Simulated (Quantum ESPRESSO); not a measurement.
# H on top sites of RuAl(110): a series in the coverage, part 6 of 10

What law, if any, do the results for H on top sites of RuAl(110) follow against the coverage?

Quantum ESPRESSO 7.5; plane-wave DFT, PBE, GBRV ultrasoft pseudopotentials.

So far. Step 6 (Ground state, 0 ML): Inside the slab this potential holds the local part of the pseudopotentials, which can be repulsive at the nuclei; only its value in the vacuum has a meaning of its own. Step 7 (Relaxing the ions, 0.1667 ML): The relaxation lowers the energy by 4 meV an atom. On the free atoms the largest force ends at 0.025 eV/Å.

The structure was built from a prototype and need not be the compound's stable phase.

### Step 8. Self-consistent run, 0.1667 ML

Input file m1.esm.in:

```
&control
  prefix = 'm1.esm'
  outdir = './out'
  pseudo_dir = './pseudo'
  calculation = 'scf'
  tprnfor = .true.
/
&system
  ibrav = 0
  nat = 37
  ntyp = 3
  ecutwfc = 40
  ecutrho = 200
  occupations = 'smearing'
  smearing = 'mv'
  degauss = 0.02
  assume_isolated = 'esm'
  esm_bc = 'bc1'
/
&electrons
  conv_thr = 1e-07
  mixing_beta = 0.25
  electron_maxstep = 160
  mixing_mode = 'local-TF'
  mixing_ndim = 12
/
ATOMIC_SPECIES
  Ru  101.0700  ru_pbe_v1.2.uspp.F.UPF
  Al  26.9815  al_pbe_v1.uspp.F.UPF
  H   1.0080  h_pbe_v1.4.uspp.F.UPF
CELL_PARAMETERS angstrom
  9.01194874200000 0.00000000000000 0.00000000000000
  0.00000000000000 8.49361459400000 0.00000000000000
  0.00000000000000 0.00000000000000 20.08508896083147
ATOMIC_POSITIONS crystal
  Ru  0.000000000000 0.000000000000 -0.146072112050
  Ru  0.000000000000 0.500000000000 -0.146072112050
  Ru  0.333333333300 0.000000000000 -0.146072112050
  Ru  0.333333333300 0.500000000000 -0.146072112050
  Ru  0.666666666700 0.000000000000 -0.146072112050
  Ru  0.666666666700 0.500000000000 -0.146072112050
  Al  0.166666666700 0.250000000000 -0.146072112050
  Al  0.166666666700 0.750000000000 -0.146072112050
  Al  0.500000000000 0.250000000000 -0.146072112050
  Al  0.500000000000 0.750000000000 -0.146072112050
  Al  0.833333333300 0.250000000000 -0.146072112050
  Al  0.833333333300 0.750000000000 -0.146072112050
  Ru  0.000000000000 0.250000000000 -0.040351711550
  Ru  0.000000000000 0.750000000000 -0.040351711550
  Ru  0.333333333300 0.250000000000 -0.040351711550
  Ru  0.333333333300 0.750000000000 -0.040351711550
  Ru  0.666666666700 0.250000000000 -0.040351711550
  Ru  0.666666666700 0.750000000000 -0.040351711550
  Al  0.166666666700 0.000000000000 -0.040351711550
  Al  0.166666666700 0.500000000000 -0.040351711550
  Al  0.500000000000 0.000000000000 -0.040351711550
  Al  0.500000000000 0.500000000000 -0.040351711550
  Al  0.833333333300 0.000000000000 -0.040351711550
  Al  0.833333333300 0.500000000000 -0.040351711550
  Ru  0.000000000000 0.000000000000 0.064706687750
  Ru  0.000000000000 0.500000000000 0.063114963550
  Ru  0.334776813500 0.000000000000 0.063181255450
  Ru  0.331776509800 0.500000000000 0.063355027550
  Ru  0.665223186500 0.000000000000 0.063181255450
  Ru  0.668223490200 0.500000000000 0.063355027550
  Al  0.165836904200 0.248094183600 0.064994724550
  Al  0.165836904200 0.751905816400 0.064994724550
  Al  0.500000000000 0.251010274000 0.063641127350
  Al  0.500000000000 0.748989726000 0.063641127350
  Al  0.834163095800 0.248094183600 0.064994724550
  Al  0.834163095800 0.751905816400 0.064994724550
  H   0.000000000000 0.000000000000 0.146072112050
K_POINTS automatic
  3 3 1 0 0 0
```

Started as:

```
$ OMP_NUM_THREADS=1 mpirun -n 16 pw.x -nk 1 -in m1.esm.in > m1.esm.out
```

Output:

```text
[banner, memory and clock lines left out]
Program PWSCF v.7.5 starts
[...]
Message from routine setup:
[...]
number of electrons       =       343.00
     number of Kohn-Sham states=          206
     kinetic-energy cutoff     =      40.0000  Ry
     charge density cutoff     =     200.0000  Ry
[...]
number of k points=     4  Marzari-Vanderbilt smearing, width (Ry)=  0.0200
[...]
Dense  grid:   495575 G-vectors     FFT dimensions: (  80,  75, 180)
[...]
negative rho (up, down):  1.368E+00 0.000E+00
     Starting wfcs are  307 randomized atomic wfcs
[...]
negative rho (up, down):  1.344E+00 0.000E+00
[...]
estimated scf accuracy    <      40.48592436 Ry
[...]
negative rho (up, down):  1.422E+00 0.000E+00
[...]
estimated scf accuracy    <      25.34612710 Ry
[...]
negative rho (up, down):  1.362E+00 0.000E+00
[...]
estimated scf accuracy    <       5.02272721 Ry
[...]
negative rho (up, down):  1.352E+00 0.000E+00
[...]
estimated scf accuracy    <       0.86779407 Ry
[...]
negative rho (up, down):  1.340E+00 0.000E+00
[...]
estimated scf accuracy    <       0.64424251 Ry
[...]
negative rho (up, down):  1.339E+00 0.000E+00
[...]
estimated scf accuracy    <       0.36925756 Ry
[...]
negative rho (up, down):  1.335E+00 0.000E+00
[...]
estimated scf accuracy    <       0.22968820 Ry
[...]
negative rho (up, down):  1.331E+00 0.000E+00
[...]
estimated scf accuracy    <       0.03346711 Ry
[...]
negative rho (up, down):  1.331E+00 0.000E+00
[...]
estimated scf accuracy    <       0.02575758 Ry
[...]
negative rho (up, down):  1.331E+00 0.000E+00
[...]
estimated scf accuracy    <       0.02915583 Ry
[...]
negative rho (up, down):  1.331E+00 0.000E+00
[...]
estimated scf accuracy    <       0.01168304 Ry
[...]
negative rho (up, down):  1.331E+00 0.000E+00
[...]
estimated scf accuracy    <       0.00665306 Ry
[...]
negative rho (up, down):  1.331E+00 0.000E+00
[...]
estimated scf accuracy    <       0.00421277 Ry
[...]
negative rho (up, down):  1.331E+00 0.000E+00
[...]
estimated scf accuracy    <       0.00310837 Ry
[...]
negative rho (up, down):  1.329E+00 0.000E+00
[...]
estimated scf accuracy    <       0.00312158 Ry
[...]
negative rho (up, down):  1.329E+00 0.000E+00
[...]
estimated scf accuracy    <       0.00310519 Ry
[...]
negative rho (up, down):  1.329E+00 0.000E+00
[...]
estimated scf accuracy    <       0.00165864 Ry
[...]
negative rho (up, down):  1.330E+00 0.000E+00
[...]
estimated scf accuracy    <       0.00056567 Ry
[...]
negative rho (up, down):  1.332E+00 0.000E+00
[...]
estimated scf accuracy    <       0.00016086 Ry
[...]
negative rho (up, down):  1.330E+00 0.000E+00
[...]
estimated scf accuracy    <       0.00025084 Ry
[...]
negative rho (up, down):  1.329E+00 0.000E+00
[...]
estimated scf accuracy    <       0.00014942 Ry
[...]
negative rho (up, down):  1.329E+00 0.000E+00
[...]
estimated scf accuracy    <       0.00003168 Ry
[...]
negative rho (up, down):  1.329E+00 0.000E+00
[...]
estimated scf accuracy    <       0.00001328 Ry
[...]
negative rho (up, down):  1.330E+00 0.000E+00
[...]
estimated scf accuracy    <       0.00002079 Ry
[...]
negative rho (up, down):  1.330E+00 0.000E+00
[...]
estimated scf accuracy    <       0.00000056 Ry
[...]
negative rho (up, down):  1.330E+00 0.000E+00
[...]
estimated scf accuracy    <       0.00000101 Ry
[...]
negative rho (up, down):  1.330E+00 0.000E+00
[...]
estimated scf accuracy    <       0.00000091 Ry
[...]
negative rho (up, down):  1.330E+00 0.000E+00
[...]
estimated scf accuracy    <       0.00000098 Ry
[...]
negative rho (up, down):  1.330E+00 0.000E+00
[...]
estimated scf accuracy    <       0.00000115 Ry
[...]
negative rho (up, down):  1.330E+00 0.000E+00
[...]
estimated scf accuracy    <       0.00000062 Ry
[...]
negative rho (up, down):  1.330E+00 0.000E+00
[...]
estimated scf accuracy    <       0.00000035 Ry
[...]
negative rho (up, down):  1.330E+00 0.000E+00
[...]
estimated scf accuracy    <       0.00000017 Ry
[...]
negative rho (up, down):  1.330E+00 0.000E+00
[...]
the Fermi energy is    -4.8114 ev
!    total energy              =   -3618.68132311 Ry
     estimated scf accuracy    <       0.00000005 Ry
     smearing contrib. (-TS)   =       0.02284243 Ry
     internal energy E=F+TS    =   -3618.70416554 Ry
[...]
one-electron contribution =   19646.24496921 Ry
     hartree contribution      =   -9895.31108639 Ry
     xc contribution           =    -545.58115963 Ry
     ewald contribution        =  -12824.05688873 Ry
     convergence has been achieved in  33 iterations
     negative rho (up, down):  1.330E+00 0.000E+00
[...]
Total force =     0.038013     Total SCF correction =     0.001919
[...]
```

Wall time 8.7 min (16 MPI ranks of Arm Neoverse V1, shared host); peak memory 4.3 GiB.

Numbers from this step:

* free energy: -49234.6676 eV
* Fermi energy: -4.811 eV
* vacuum line at the lower end of the cell, over the Fermi level: 4.743 eV
* vacuum line at the upper end of the cell, over the Fermi level: 4.879 eV

Inside the slab this potential holds the local part of the pseudopotentials, which can be repulsive at the nuclei; only its value in the vacuum has a meaning of its own.

(Continued in part 7 of 10.)

[Logs are printed without paths, hosts, clocks, repeated set-up lines and the standing remarks that a program may print on its own settings, such as how far it seeks lower states.]

[Hosts, paths, dates, database ids (printed as entryN), source tags and the programs' standing remarks are cut or masked in the printed files.]

[Maps of the electrostatic potential energy from the unnamed code leave out the sawtooth potential of an applied field or a dipole correction, so their vacuum need not be flat; planar profiles and work functions include it.]
